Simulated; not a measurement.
Level of theory: DFT PBE, scalar-relativistic, plane waves, PAW. All cells share a 420 eV cutoff and Γ-centred k meshes spaced at most about 0.3 Å⁻¹ (about 0.25 or finer for metals, 2π included). No spin polarisation.

All energies are static (0 K, no zero-point motion).

Task: Order these relaxed structures of Mo₂Cl by energy, lowest first, with the energy over the lowest of them.
A.

```cif
data_structure
_symmetry_space_group_name_H-M 'P-3m1'
_symmetry_Int_Tables_number 164
_cell_length_a 3.2087
_cell_length_b 3.2087
_cell_length_c 6.0774
_cell_angle_alpha 90.000
_cell_angle_beta 90.000
_cell_angle_gamma 120.000
_cell_volume 54.19
loop_
_atom_site_label
_atom_site_type_symbol
_atom_site_symmetry_multiplicity
_atom_site_Wyckoff_symbol
_atom_site_fract_x
_atom_site_fract_y
_atom_site_fract_z
_atom_site_occupancy
Mo1 Mo 2 d 0.33333 0.66667 0.36790 1
Cl1 Cl 1 a 0.00000 0.00000 0.00000 1
```

B.

```cif
data_structure
_symmetry_space_group_name_H-M 'P-3m1'
_symmetry_Int_Tables_number 164
_cell_length_a 3.0890
_cell_length_b 3.0890
_cell_length_c 13.8196
_cell_angle_alpha 90.000
_cell_angle_beta 90.000
_cell_angle_gamma 120.000
_cell_volume 114.20
loop_
_atom_site_label
_atom_site_type_symbol
_atom_site_symmetry_multiplicity
_atom_site_Wyckoff_symbol
_atom_site_fract_x
_atom_site_fract_y
_atom_site_fract_z
_atom_site_occupancy
Mo1 Mo 2 c 0.00000 0.00000 0.78269 1
Mo2 Mo 2 d 0.33333 0.66667 0.07224 1
Cl1 Cl 2 d 0.33333 0.66667 0.65120 1
```

C.

```cif
data_structure
_symmetry_space_group_name_H-M 'P4/nmm:1'
_symmetry_Int_Tables_number 129
_cell_length_a 3.1180
_cell_length_b 3.1180
_cell_length_c 11.9755
_cell_angle_alpha 90.000
_cell_angle_beta 90.000
_cell_angle_gamma 90.000
_cell_volume 116.43
loop_
_atom_site_label
_atom_site_type_symbol
_atom_site_symmetry_multiplicity
_atom_site_Wyckoff_symbol
_atom_site_fract_x
_atom_site_fract_y
_atom_site_fract_z
_atom_site_occupancy
Mo1 Mo 2 c 0.50000 0.00000 0.80597 1
Mo2 Mo 2 c 0.00000 0.50000 0.93393 1
Cl1 Cl 2 c 0.00000 0.50000 0.66138 1
```

Result: C (0 meV/atom), B (13 meV/atom), A (138 meV/atom). Forms: C P4/nmm; B P-3m1; A P-3m1. Counting Cl atoms around Mo (those within 1.25 times the shortest such distance or 1.15 times the sum of covalent radii; a plus sign parts nearer from farther groups; the shortest distance is added where it is long for a bond; a slash parts the counts of unlike sites): C has Mo 1 from 3.3 Å/4; B has Mo 3/3+3 from 4.2 Å; A has Mo 3. All come from invented guesses.

The k mesh leaves some 4 meV/atom of noise in the energy of each metallic cell. No dispersion correction is applied, so the spacing and binding between layers, chains or molecules are poorly described (P4/nmm, P-3m1 at 19.0 Å³/atom), and this can change margins and order among such cells. In P-3m1 at 18.1 Å³/atom an odd number of electrons in the primitive cell allows no gap without spin; a larger cell or a magnetic state could open one. A magnetic state wasn't ruled out in cells without spin, among them P-3m1 at 18.1 Å³/atom. Cells relaxed within their symmetry can be saddle points. Some candidate types were left out of the draw beforehand, so a known form may be missing.
